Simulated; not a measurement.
# AlNi (Pm-3m): how the settings move a single-point run

How sensitive is a single-point run of AlNi (Pm-3m) to its settings? A reference run comes first, then five runs with altered input.

Method: reference: DFT PBE, spin-orbit coupling, plane waves, PAW.

1 further run of the same task is left out (set aside as unsound or not needed).

### 1 The structure to begin with

Symmetry: Pm-3m, No. 221, cubic system. The conventional cell has a = 2.893 Å, b = 2.893 Å, c = 2.893 Å, α = 90.00°, β = 90.00°, γ = 90.00°. Al (site symmetry m-3m) has 8 Ni at 2.51 Å as nearest neighbours. Around Ni (site symmetry m-3m) lie 8 Al at 2.51 Å.

Coordinates:

```
CELL_PARAMETERS angstrom
2.89337 0.00000 0.00000
0.00000 2.89337 0.00000
0.00000 0.00000 2.89337
ATOMIC_POSITIONS crystal
Al 0.00000 0.00000 0.00000
Ni 0.50000 0.50000 0.50000
```

### 2 Baseline

Input file input.yaml:

```yaml
crystal:
  lattice:
    - [2.8933713769, 0.0, 0.0]
    - [0.0, 2.8933713769, 0.0]
    - [0.0, 0.0, 2.8933713769]
  atoms:
    - { symbol: Al, position: [0.0, 0.0, 0.0] }
    - { symbol: Ni, position: [0.5, 0.5, 0.5], spin: 0.05, spin_axis: [0.0, 0.0, 1.0] }
basis:
  ecutwfc: 420
  ecutrho_ratio: 4
kpoints:
  mp_grid: { grid: [12, 12, 12] }
hamiltonian:
  xc: pbe
scf:
  occupations: { method: gaussian, width: 0.05 }
output:
  forces: true
  stress: true
  eigenvalues: true
  populations: true
magnetization:
  noncollinear: true
  spin_orbit: true
```

The run is started by

```
$ dft run input.yaml --threads 4 --pin off --max-ram 7168MiB --backend cpu --events-out ev --progress --plain --runs-dir out
```

### 3 Changed: xc_grid 1, occupations.method methfessel_paxton, occupations.width 0.3

Input file input.yaml:

```yaml
crystal:
  lattice:
    - [2.8933713769, 0.0, 0.0]
    - [0.0, 2.8933713769, 0.0]
    - [0.0, 0.0, 2.8933713769]
  atoms:
    - { symbol: Al, position: [0.0, 0.0, 0.0] }
    - { symbol: Ni, position: [0.5, 0.5, 0.5], spin: 0.8, spin_axis: [0.0, 0.0, 1.0] }
basis:
  ecutwfc: 420
  ecutrho_ratio: 4
  xc_grid: 1
kpoints:
  mp_grid: { grid: [12, 12, 12] }
hamiltonian:
  xc: pbe
scf:
  occupations: { method: methfessel_paxton, width: 0.3 }
output:
  forces: true
  stress: true
magnetization:
  noncollinear: true
  spin_orbit: true
```

### 4 Changing settings: mp_grid.shift [0.5, 0.5, 0.5], accuracy medium

Input file input.yaml:

```yaml
crystal:
  lattice:
    - [2.8933713769, 0.0, 0.0]
    - [0.0, 2.8933713769, 0.0]
    - [0.0, 0.0, 2.8933713769]
  atoms:
    - { symbol: Al, position: [0.0, 0.0, 0.0] }
    - { symbol: Ni, position: [0.5, 0.5, 0.5], spin: 0.8, spin_axis: [0.0, 0.0, 1.0] }
basis:
  ecutwfc: 420
  ecutrho_ratio: 4
kpoints:
  mp_grid: { grid: [12, 12, 12], shift: [0.5, 0.5, 0.5] }
hamiltonian:
  xc: pbe
scf:
  occupations: { method: gaussian, width: 0.05 }
output:
  forces: true
  stress: true
magnetization:
  noncollinear: true
  spin_orbit: true
accuracy: medium
```

### 5 Variant: xc_grid 4, mp_grid.shift [0.5, 0.5, 0.5], hubbard.sites [{species: Ni, l: d, u_eff: 8.0}], hubbard.double_counting fll

Input file input.yaml:

```yaml
crystal:
  lattice:
    - [2.8933713769, 0.0, 0.0]
    - [0.0, 2.8933713769, 0.0]
    - [0.0, 0.0, 2.8933713769]
  atoms:
    - { symbol: Al, position: [0.0, 0.0, 0.0] }
    - { symbol: Ni, position: [0.5, 0.5, 0.5], spin: 0.8, spin_axis: [0.0, 0.0, 1.0] }
basis:
  ecutwfc: 420
  ecutrho_ratio: 4
  xc_grid: 4
kpoints:
  mp_grid: { grid: [12, 12, 12], shift: [0.5, 0.5, 0.5] }
hamiltonian:
  xc: pbe
  hubbard: { sites: [{ species: Ni, l: d, u_eff: 8.0 }], double_counting: fll }
scf:
  occupations: { method: gaussian, width: 0.05 }
output:
  forces: true
  stress: true
magnetization:
  noncollinear: true
  spin_orbit: true
```

### 6 Variant: mp_grid.grid [18, 18, 18]

Input file input.yaml:

```yaml
crystal:
  lattice:
    - [2.8933713769, 0.0, 0.0]
    - [0.0, 2.8933713769, 0.0]
    - [0.0, 0.0, 2.8933713769]
  atoms:
    - { symbol: Al, position: [0.0, 0.0, 0.0] }
    - { symbol: Ni, position: [0.5, 0.5, 0.5], spin: 0.8, spin_axis: [0.0, 0.0, 1.0] }
basis:
  ecutwfc: 420
  ecutrho_ratio: 4
kpoints:
  mp_grid: { grid: [18, 18, 18] }
hamiltonian:
  xc: pbe
scf:
  occupations: { method: gaussian, width: 0.05 }
output:
  forces: true
  stress: true
magnetization:
  noncollinear: true
  spin_orbit: true
```

### 7 Changing settings: ecutwfc 22.0 Ry, mp_grid.grid [4, 4, 4]

Input file input.yaml:

```yaml
crystal:
  lattice:
    - [2.8933713769, 0.0, 0.0]
    - [0.0, 2.8933713769, 0.0]
    - [0.0, 0.0, 2.8933713769]
  atoms:
    - { symbol: Al, position: [0.0, 0.0, 0.0] }
    - { symbol: Ni, position: [0.5, 0.5, 0.5], spin: 0.8, spin_axis: [0.0, 0.0, 1.0] }
basis:
  ecutwfc: "22.0 Ry"
  ecutrho_ratio: 4
kpoints:
  mp_grid: { grid: [4, 4, 4] }
hamiltonian:
  xc: pbe
scf:
  occupations: { method: gaussian, width: 0.05 }
output:
  forces: true
  stress: true
magnetization:
  noncollinear: true
  spin_orbit: true
```

**Question.** What will these runs give? Wanted: for each run, ending; energy change; pressure; gap; force.

As calculated:

```csv
run,ending,energy change,pressure (GPa),gap (eV),force (eV/Å),cycles,time
reference,converged,0,0.0,0.00,0.00,14,13 s
"1: xc_grid 1, occupations.method methfessel_paxton, occupations.width 0.3",converged,-0.1 meV/atom (σ→0),0.0,0.00,0.00,15,12 s
"2: mp_grid.shift [0.5, 0.5, 0.5], accuracy medium",converged,-3.2 meV/atom,0.0,0.00,0.00,14,9.3 s
"3: xc_grid 4, mp_grid.shift [0.5, 0.5, 0.5], hubbard.sites [{species: Ni, l: d, u_eff: 8.0}], hubbard.double_counting fll",converged,+1.66 eV/atom (U changed: no physical gain or loss),-1.3,0.00,0.00,16,17 s
"4: mp_grid.grid [18, 18, 18]",converged,-1.2 meV/atom,0.0,0.00,0.00,15,33 s
"5: ecutwfc 22.0 Ry, mp_grid.grid [4, 4, 4]",converged,+149.5 meV/atom,0.2,0.00,0.00,16,2.2 s
```

Residual by cycle in the longest SCF loop of each run; runs are numbered as in the table. The quantity is the density residual dr2, in eV.

```csv
cycle,reference,run 1,run 2,run 3,run 4,run 5
1,3.13,3.02,3.04,8.04,3.02,3.25
2,3.86,0.269,0.268,4.07,0.268,0.332
4,0.0047,0.00669,0.0068,0.178,0.00677,0.00585
5,8.3e-4,0.00119,0.00119,0.0153,0.00124,0.00103
6,2.3e-4,2.5e-4,2.1e-4,0.00217,2.1e-4,3.9e-5
8,1.8e-5,0.157,0.13,2.8e-4,0.132,2.4e-6
9,2.6e-4,7.4e-6,2.9e-5,8.4e-4,9.7e-6,2.3e-5
11,6.4e-7,1.1e-6,3.2e-6,3.1e-5,2.1e-6,5.9e-6
12,1.4e-9,7.6e-9,5.0e-9,4.4e-6,3.4e-9,8.4e-8
13,8.4e-11,8.4e-9,4.3e-9,6.9e-8,8.0e-9,1.9e-7
15,-,2.8e-13,-,1.1e-10,1.4e-12,8.2e-10
16,-,-,-,8.4e-13,-,2.6e-11
```

What this shows: Run 5 ran under the cutoff that the potentials recommend, as the log warns, so basis error is mixed into its values. A changed U is a change of model: its shifts are not errors of convergence. Of the variants the dearest is «mp_grid.grid [18, 18, 18]» (33 s), the cheapest «ecutwfc 22.0 Ry, mp_grid.grid [4, 4, 4]» (2.2 s), on a shared host.

**Sources of the measured values.**

The values below are compiled ones for bulk nickel aluminide in the ordered CsCl-type (B2) structure, space group Pm-3m. This phase exists over a range of several atomic per cent about the equiatomic composition, and its cell size and density vary with the nickel content, so the figures are not fine tests of a calculation on stoichiometric NiAl.

Measurements of the cubic cell give a = 2.881 Å [5] and, to fewer figures, 2.88 Å [6]. A third value, 2.865 Å [4], is old and clearly too small for stoichiometric NiAl; 2.881 Å also lies slightly below the modern stoichiometric value.

Density determinations give 5.85 g/cm³ [3], 5.86 g/cm³ [7] and 5.9 g/cm³ [8]. An ideal stoichiometric crystal with the usual cell would have a density of about 5.9 g/cm³.

Elastic measurements give a Young's modulus of 184 GPa at room temperature [2], and the same figure is listed for 20 °C [3]; the two entries may go back to one measurement. An elastic modulus of 293 GPa [1] is unusual, being about half as large again as the accepted polycrystalline value of roughly 190 GPa. Single crystals of NiAl are strongly anisotropic, so a calculated modulus should be averaged over orientations before it is compared with 184 GPa. Thermal softening places the room-temperature modulus somewhat below that of the static lattice.

Sources

[1] a printed reference work, on brazing of ceramics and intermetallic compounds
[2] a printed reference work, on mechanical alloying synthesis of intermetallic compounds
[3] a printed reference work, on stiffness and oxidation resistance of intermetallic compounds
[4] a printed reference work, on lattice parameters of common binary compounds
[5] a printed reference work, on crystal structures of wurtzite, nickel arsenide, caesium chloride compounds
[6] a printed reference work, on crystal lattice parameters listed by structure type
[7] a printed reference work, on refractory metal alloys and structural intermetallic compounds
[8] a printed reference work, on intermetallics and metal matrix composite materials

Run times: 6 timed runs behind this (inputs of 2 atoms) took 2.2 to 33 s of wall time each (median 13 s), on 4 threads of Intel Xeon Platinum 8259CL (Skylake/Cascade Lake). Among them: PBE single point with spin-orbit coupling, 13 s. The machines were shared, and the program was a development build.
